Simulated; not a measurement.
Structure optimisation: bismuth, hcp

Method: DFT, revPBE, plane waves (420 eV) with PAW, scalar-relativistic. (PAW data from PBE, frozen cores regenerated.)

k-point mesh 10×10×6, Fermi-Dirac smearing 0.1 eV, no spin polarisation. Cell and atoms relax.

Starting structure:

```xyz
2
Lattice="3.5580 0.0000 0.0000 -1.7790 3.0813 0.0000 0.0000 0.0000 5.8102" Properties=species:S:1:pos:R:3 pbc="T T T"
Bi    0.0000    2.0542    1.4525
Bi    1.7790    1.0271    4.3576
```

Q: The pressure at the start is 0.6 GPa. By how much does the volume change?

A: From 31.85 to 32.27 Å³ per atom, 1.3 %. The final cell has a = 3.565 Å, c = 5.865 Å (c/a = 1.645).

Q: How much energy does the relaxation gain?

A: 1.1 meV per atom.

Run time: the revPBE relaxation behind this (2 atoms in its input) took 6.2 s on 2 threads of Intel Xeon Platinum 8488C (Sapphire Rapids). The host was shared, and the program was a development build.
